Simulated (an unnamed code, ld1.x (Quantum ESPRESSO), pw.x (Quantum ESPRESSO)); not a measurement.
**From atom to crystal: TM potential for mercury**

ld1.x (Quantum ESPRESSO) 7.5 input, shortened:

```
&input
   title='Hg', zed=80., rel=1, dft='PW', iswitch=3,
   config='[Xe] 4f14 5d10 6s1 6p0'
 /
 &inputp
   pseudotype=2, tm=.true., lloc=0,
   nlcc=.false.
 /
3
5P  2  1   6.00   0.00  1.70  1.70  0.0
5D  3  2  10.00   0.00  1.30  1.30  0.0
6S  1  0   1.00   0.00  1.75  1.75  0.0
 &test
   configts(1)='5p6 5d10 6s1 6p0'
 /
```

Atomic tests: cutoffs needed: 70 Ry and 90 Ry (the cutoffs (Ry, on a coarse ladder) from which the occupation-weighted sum of valence levels, in a spherical-Bessel basis at the reference potential, stays within 10 and 1 mRy of its value at 400 Ry); ghost test: no extra level below or beside the all-electron valence levels (p, d, s, f tested) (spherical-Bessel basis up to 400 Ry, 20 bohr box); largest excitation error: -1381 meV (all-electron minus pseudo) for 5p6 5d10 6s0 6p2, out of 7 test configurations.

Crystal test: bcc Hg in pw.x 7.5, no spin, 13³ k-points, Fermi–Dirac smearing 0.01 Ry, cutoffs 110/440 Ry. The reference is all-electron LAPW (unnamed code) with the same functional, mesh and smearing; V0 and B0 come from Birch–Murnaghan fits to the pressures at five volumes. Errors are pseudo minus all-electron; Δ is the rms difference of the E(V) curves that follow from these fits, minima aligned, over ±6 % about the mean V0. Mesh and smearing are coarse, so the numbers serve the comparison and aren't converged zero-temperature values; the lattice is a test structure that the element need not adopt.

```tsv
V (Å³/atom)	P all-electron (GPa)	P pseudo (GPa)
21.566	2.58	16.98
22.133	1.04	14.17
22.701	-0.23	11.79
23.269	-1.28	9.74
23.836	-2.14	8.01
```

All-electron: a0 = 3.562 Å (V0 = 22.59 Å³/atom), B0 = 47.8 GPa.

Pseudopotential: mean pressure error (GPa): +12.14. The pressure does not cross zero within the volumes sampled, so no fit is given. This is a poor potential for the solid.

**Question.** At the middle volume, how do free energy and pressure move when the wave cutoff is lowered (ecutrho kept at four times it)?

**Answer.**

```csv
cutoff (Ry),shift of F (meV/atom),shift of P (GPa)
50,+293.1,-2.25
66,+146.1,-3.16
88,+11.6,-0.71
```

The run at the middle volume (84 k-points, 7 iterations) took about 21 s on one core of a shared host (Intel(R) Xeon(R) 6975P-C, 192 threads, 378 GiB, load 67).
